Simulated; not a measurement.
Input

```yaml
crystal:
  lattice:
    - [0.0, 2.0989402652, 2.0989402652]
    - [2.0989402652, 0.0, 2.0989402652]
    - [2.0989402652, 2.0989402652, 0.0]
  atoms:
    - { symbol: Au, position: [0.0, 0.0, 0.0] }
hamiltonian:
  xc: rpbe
  pseudopotentials:
    kind: paw
    paw:
      Au: "pseudopotentials/Au.paw"
basis:
  ecutwfc: 420
  fft_grid_basis: typed
kpoints:
  mp_grid: { grid: [21, 21, 21], shift: [0, 0, 0] }
magnetization:
  spin_polarized: false
scf:
  occupations: { method: fermi_dirac, width: 0.1 }
```

Terminal output

```
Engine: dft, aarch64-unknown-linux-gnu
Pseudopotentials: kind: paw
Pseudopotential: Au, paw, valence charge 19, recommended cutoff 420 eV (normal) 
Functional definition: RPBE
  parameter kappa = 0.804
  parameter beta = 0.06672455060314922
  exchange = rpbe_x(kappa = kappa, mu = beta*pi^2/3)
  correlation = pbe_c(beta = beta)
Crystal: 1 atoms, lattice volume = 18.494 Å³
Basis set: ecut = 420 eV, 339 PW (Γ)
Bands: 14, of which v1, the nominal top of the filled ones, is band 10 counted from 1 (9 counted from 0)
Symmetry: 48 space group operations
Space group: Fm-3m (ITA 225), of the structure as read, at distance tolerance 2.6e-5 Å
k-points: 286 of 9261
Non-local potential: Au, projectors of the file, l = 0: 3, l = 1: 2, l = 2: 2, l = 3: 1
PAW form: soft (Blöchl's): semilocal exchange-correlation on the pseudo side does not see the compensation charge
PAW frozen core: Au, regenerated for the run's functional, and the local potential with it (the file was generated under x = pbe(κ = 0.804, μ = 0.2195149727645171), c = pbe(β = 0.06672455060314922))
PAW one-centre angular grid: Au, 590 points (default); XC on 64 Gauss nodes
Initial density: superposition of atomic densities (neutral atoms: chi_scale 0, normalization atom), corrected by the library's trained network
Initial wavefunctions: pseudopotential atomic-orbital guess
Functional: x = rpbe, c = pbe(β = 0.06672455060314922)
SCF iter   1: F=—  HF=-13163.483962 eV  |F-HF|=—  |Δ(HF+E_count)|=         —  Δρ=3.83e-3  dr2=2.50e-3  ethr=1.77e-3  ⟨swp⟩=4.7  Hψ=20129  notcnv=0
SCF iter   2: F=—  HF=-13163.483765 eV  |F-HF|=—  |Δ(HF+E_count)|=   1.97e-4  Δρ=1.63e-3  dr2=3.99e-4  ethr=1.32e-5  ⟨swp⟩=1.4  Hψ=6860  notcnv=0
SCF iter   3: F=—  HF=-13163.483758 eV  |F-HF|=—  |Δ(HF+E_count)|=   7.36e-6  Δρ=2.87e-4  dr2=4.65e-6  ethr=2.10e-6  ⟨swp⟩=2.0  Hψ=5505  notcnv=0
SCF iter   4: F=—  HF=-13163.483760 eV  |F-HF|=—  |Δ(HF+E_count)|=   2.27e-6  Δρ=3.49e-5  dr2=8.32e-8  ethr=2.45e-8  ⟨swp⟩=2.1  Hψ=6386  notcnv=0
iter 5 did not close the SCF: its close was put off for the readings that it lacked (scf_convergence_deferred on its scf_iter line)
SCF iter   5: F=-13163.483760 eV  HF=-13163.483760 eV  |F-HF|=4.64e-10  |Δ(HF+E_count)|=   1.84e-7  Δρ=2.91e-6  dr2=8.13e-10  ethr=4.38e-10  ⟨swp⟩=2.0  Hψ=6719  notcnv=0
SCF iter   6: F=-13163.483760 eV  HF=-13163.483760 eV  |F-HF|=7.28e-12  |Δ(HF+E_count)|=  9.28e-10  Δρ=2.19e-7  dr2=5.06e-12  ethr=4.28e-12  ⟨swp⟩=1.0  Hψ=10746  notcnv=0
SCF 1 converged in 6 iterations: F = -13163.483760 eV  dr2 = 5.06e-12
SCF converged after 6 iterations
Free energy (F): -13163.483760 eV
Harris-Foulkes:  -13163.483760 eV  (|F-HF|=7.28e-12)
Internal energy: -13163.472698 eV  (E = F + TS)
E sigma→0 (E₀):  -13163.478229 eV
Entropy (-TS):   -0.011062 eV (-11.062 meV/atom)
Fermi energy:    18.619333 eV
--- Per-component energies (eV) ---
  E_band       = -239.507809
  E_kinetic    = 603.862518
  E_local      = -1825.814925  (includes V_loc(G=0)·N_el)
  E_nonlocal   = 73.853119
  E_hartree    = 772.011925
  E_xc         = -227.691804
  E_vxc        = -274.343020  (∫ρ·V_xc dr)
  E_paw        = -9720.910446  (= ΣΔE_a)
  E_vpaw       = -361.090678  (= ΣTr[D̂ρ^β])
  E_aug_tail   = 0.001435  (compensation charges beyond the density's cutoff)
  E_ewald      = -2838.737317
  E_core_change = -0.047204  (= ΣΔE_core)
  E_smearing   = -0.011062  (= −TS)
  E_closure    = 0.000000  (closes the sum)
  Σ components = -13163.483760   (vs F -13163.483760, Δ=0.00e0)
```

A run of the calculation behind this took 1.7 s on 4 threads (processor not recorded). The program was a development build.
